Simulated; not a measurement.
# Al5W: the cost of one run

Method: DFT PBE, scalar-relativistic, plane waves, PAW.

## 1. The system as given

It takes space group P-6 (No. 174, hexagonal). Conventional cell: a = 4.375 Å, b = 4.375 Å, c = 5.926 Å, α = 90.00°, β = 90.00°, γ = 120.00°. Al (site symmetry -6) is surrounded by 3 Al at 1.92 Å. Al (site symmetry m) has 1 Al at 1.92 Å in its first shell of neighbours. Al (site symmetry -6) is surrounded by 3 W at 2.53 Å. Around W (site symmetry -6) lie 3 Al at 2.53 Å.

Structure file:

```
CELL_PARAMETERS angstrom
4.37469 0.00000 0.00000
-2.18735 3.78859 0.00000
0.00000 0.00000 5.92586
ATOMIC_POSITIONS crystal
Al 0.66667 0.33333 0.50000
Al 0.22829 0.33457 0.50000
Al 0.66543 0.89373 0.50000
Al 0.10627 0.77171 0.50000
Al 0.66667 0.33333 0.00000
W 0.33333 0.66667 0.00000
```

A structure generator made this guess: random cell by space group and Wyckoff sites (P-6, No. 174). The dimensions are guesses.

## 2. A first look at the guess

Input file input.yaml:

```yaml
crystal:
  lattice:
    - [4.37469116, 0.0, 0.0]
    - [-2.18734558, 3.78859368, 0.0]
    - [0.0, 0.0, 5.92585872]
  atoms:
    - { symbol: Al, position: [0.66666667, 0.33333333, 0.5] }
    - { symbol: Al, position: [0.22829437, 0.33456834, 0.5] }
    - { symbol: Al, position: [0.66543166, 0.89372603, 0.5] }
    - { symbol: Al, position: [0.10627397, 0.77170563, 0.5] }
    - { symbol: Al, position: [0.66666667, 0.33333333, 0.0] }
    - { symbol: W, position: [0.33333333, 0.66666667, 0.0] }
basis:
  ecutwfc: 420
kpoints:
  mp_grid: { grid: [6, 6, 4] }
hamiltonian:
  xc: pbe
scf:
  occupations: { method: gaussian, width: 0.1 }
  lower_state_search: "off"
output:
  forces: true
  stress: true
  eigenvalues: true
```

Started as:

```sh
$ dft run input.yaml --threads 1 --pin off --max-ram 2560MiB --backend cpu --events-out ev --progress --plain --runs-dir out
```

What time and memory should one allow on 1 thread of Intel Xeon Platinum 8259CL at 2.50GHz (Skylake/Cascade Lake), shared host?

About 5 s, with a peak of 0.38 GiB.
